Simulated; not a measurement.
## What a trial cell of CsHS relaxes into

Method: DFT PBEsol, scalar-relativistic, plane waves, PAW.

CsHS was placed on the sites of a reported ScSiNi cell (Pnma, No. 62), with Cs in place of Sc, H in place of Si, S in place of Ni, at a guessed volume.

The final relaxation ran on this input, with the default PAW datasets:

```yaml
crystal:
  lattice:
    - [2.5852340699, -3.6730822336, 0.0]
    - [2.5852340699, 3.6730822336, 0.0]
    - [0.0, 0.0, 9.012324249]
  atoms:
    - { symbol: Cs, position: [0.0, 0.0, 0.0] }
    - { symbol: Cs, position: [0.0, 0.0, 0.5] }
    - { symbol: H, position: [0.5504940288, 0.4495059712, 0.75] }
    - { symbol: H, position: [0.4495059712, 0.5504940288, 0.25] }
    - { symbol: S, position: [0.6346950086, 0.3653049914, 0.25] }
    - { symbol: S, position: [0.3653049914, 0.6346950086, 0.75] }
basis:
  ecutwfc: 420
kpoints:
  mp_grid: { grid: [6, 6, 4] }
hamiltonian:
  xc: pbesol
scf:
  occupations: { method: gaussian, width: 0.02 }
output:
  forces: true
  stress: true
  eigenvalues: true
relax:
  adjacent_minimum: "off"
  f_tol: 0.01
  max_steps: 80
  cell: { stress_tol: 0.05 }
```

Launched as:

```bash
dft run input.yaml --threads 1 --pin off --max-ram 2560MiB --backend cpu --events-out ev --progress --plain --runs-dir out
```

Time: 44 s on 1 thread of Arm Neoverse V1, on a shared host, peak memory 0.46 GiB.

End of the output:

```
SCF converged after 4 iterations
Free energy (F): -12977.440368 eV
Harris-Foulkes:  -12977.440368 eV  (|F-HF|=1.51e-10)
Internal energy: -12977.440368 eV  (E = F + TS)
E sigma→0 (E₀):  -12977.440368 eV
Fermi energy:    4.304679 eV
--- Per-component energies (eV) ---
  E_band       = -143.319702
  E_kinetic    = 525.564068
  E_local      = -832.375946  (includes V_loc(G=0)·N_el)
  E_nonlocal   = 122.637242
  E_hartree    = 273.200886
  E_xc         = -556.037632
  E_vxc        = -450.887118  (∫ρ·V_xc dr)
  E_paw        = -11136.383990  (= ΣΔE_a)
  E_vpaw       = -54.657401  (= ΣTr[D̂ρ^β])
  E_aug_tail   = -0.002309  (compensation charges beyond the density's cutoff)
  E_ewald      = -1374.454905
  E_core_change = 0.412219  (= ΣΔE_core)
  E_smearing   =  0.000000  (= −TS)
  E_closure    = 0.000000  (closes the sum)
  Σ components = -12977.440368   (vs F -12977.440368, Δ=0.00e0)
--- Forces (eV/Å), atoms counted from 1 ---
  atom   1  Cs     0.00000000     0.00000000     0.00000000
  atom   2  Cs     0.00000000     0.00000000     0.00000000
  atom   3  H      0.00000000    -0.00028543     0.00000000
  atom   4  H      0.00000000     0.00028543     0.00000000
  atom   5  S      0.00000000    -0.00016233     0.00000000
  atom   6  S      0.00000000     0.00016233     0.00000000
  max |Σ_I F_I| component: 2.71e-20 eV/Å
--- Stress (GPa, compression-positive) ---
       -0.012378       0.000000       0.000000
        0.000000      -0.005715       0.000000
        0.000000       0.000000       0.001610
  P = ⅓ Tr σ = -0.0055 GPa (-0.055 kbar)
--- Relaxed structure (3 steps of the walk, 3 accepted, 1 SCFs on fresh bases) ---
  F+E_penalty+E_count = -12977.44036794 eV   max|allowed force component| = 2.854e-4 eV/Å   (the final SCF, on the basis selected at the relaxed cell)
  cell:  # Å, volume = 171.9402 Å³
    - [2.583555, -3.670820, 0.0]
    - [2.583555, 3.670820, 0.0]
    - [0.0, 0.0, 9.064977]
  atoms:
    - { symbol: Cs, position: [0.000000, 0.000000, 0.000000] }
    - { symbol: Cs, position: [0.000000, 0.000000, 0.500000] }
    - { symbol: H, position: [0.550170, 0.449830, 0.750000] }
    - { symbol: H, position: [0.449830, 0.550170, 0.250000] }
    - { symbol: S, position: [0.635150, 0.364850, 0.250000] }
    - { symbol: S, position: [0.364850, 0.635150, 0.750000] }
```

Absolute energies hang on the potentials; compare differences alone.

The result has space group Cmcm (No. 63). Cs is coordinated by 4 H at 3.46 Å, 6 S at 3.51–3.58 Å and 2 H at 4.01 Å; around H lie 1 S at 1.36 Å; around S lie 1 H at 1.36 Å.

Against the elements it lies at -0.808 eV/atom. Energies over the elements count from the elements' standard structures at the same level (H₂ as a molecule), with no empirical corrections.

Symmetry constrained the relaxation, so the result can be a saddle point.